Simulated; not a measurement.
Computed with DFT PBE, scalar-relativistic, plane waves, PAW. All cells share a 420 eV cutoff and Γ-centred k meshes spaced about 0.3 Å⁻¹ or finer (0.25 for metals, 2π included). No spin polarisation.

All energies are static (0 K, no zero-point motion).

Compare these two cells of Ta2CN4, each relaxed at this level.

1.

```
CELL_PARAMETERS angstrom
-1.59946 2.09753 6.93241
1.59946 -2.09753 6.93241
1.59946 2.09753 -6.93241
ATOMIC_POSITIONS crystal
Ta 0.79960 0.29960 0.50000
Ta 0.20040 0.70040 0.50000
C 0.00000 0.00000 0.00000
N 0.69936 0.69936 0.00000
N 0.30064 0.30064 0.00000
N 0.91159 0.91159 0.00000
N 0.08841 0.08841 0.00000
```

2.

```
CELL_PARAMETERS angstrom
0.00000 4.04393 4.04393
4.04393 0.00000 4.04393
4.04393 4.04393 0.00000
ATOMIC_POSITIONS crystal
Ta 0.62500 0.12500 0.12500
Ta 0.12500 0.12500 0.62500
Ta 0.12500 0.62500 0.12500
Ta 0.12500 0.12500 0.12500
C 0.50000 0.50000 0.50000
C 0.75000 0.75000 0.75000
N 0.39101 0.39101 0.82696
N 0.39101 0.82696 0.39101
N 0.82696 0.39101 0.39101
N 0.39101 0.39101 0.39101
N 0.85899 0.85899 0.42304
N 0.85899 0.42304 0.85899
N 0.85899 0.85899 0.85899
N 0.42304 0.85899 0.85899
```

Problem. Which form is favoured at zero pressure, and by what margin per atom?

Solution. Cell 1 is lower, by 0.31 eV/atom. Cell 1 has space group Immm (No. 71), 13.3 Å³/atom and no gap on its mesh; cell 2 has space group Fd-3m (No. 227), 9.4 Å³/atom and no gap. Counting N atoms around C and Ta (those within 1.25 times the shortest such distance or 1.15 times the sum of covalent radii, 1.27 where that leaves under three), cell 1 has Ta 6, C 2 and cell 2 has Ta 6, C 4. The lower one is the more open, so pressure narrows the difference. In cell 1, Ta is surrounded by 6 N at 2.10–2.23 Å and 4 Ta at 2.97 Å; around C lie 2 N at 1.23 Å; N on its first site has 4 Ta at 2.10–2.12 Å; 1 more site not described. In cell 2, Ta has 6 N at 2.16 Å and 6 Ta at 2.86 Å; C is surrounded by 4 N at 1.53 Å; N is surrounded by 1 C at 1.53 Å and 3 Ta at 2.16 Å. Both come from trial cells of a structure search.

Spin–orbit coupling, which can matter for Ta, is left out. Trial moments fell under 0.15 μB along the way in Immm and Fd-3m; another start might hold them. Cells relaxed within their symmetry can be saddle points.

Wall-clock times, where recorded: PBE single point (4 runs, 7 to 14 atoms), 14 to 28 s each on one thread; PBE cell relaxation (2 runs, 7 to 14 atoms), 53 s to 5.9 min each on one thread; PBE phonon run, 10 min on 3 threads. They ran on Arm Neoverse V2. Launch command of the longest: `dft run input.yaml --threads 3 --pin off --max-ram 7680MiB --backend cpu --events-out ev --progress --plain --runs-dir out`. The times give a sense of scale, and aren't a controlled comparison. The hosts were shared, so the times are rough. The program was a development build.
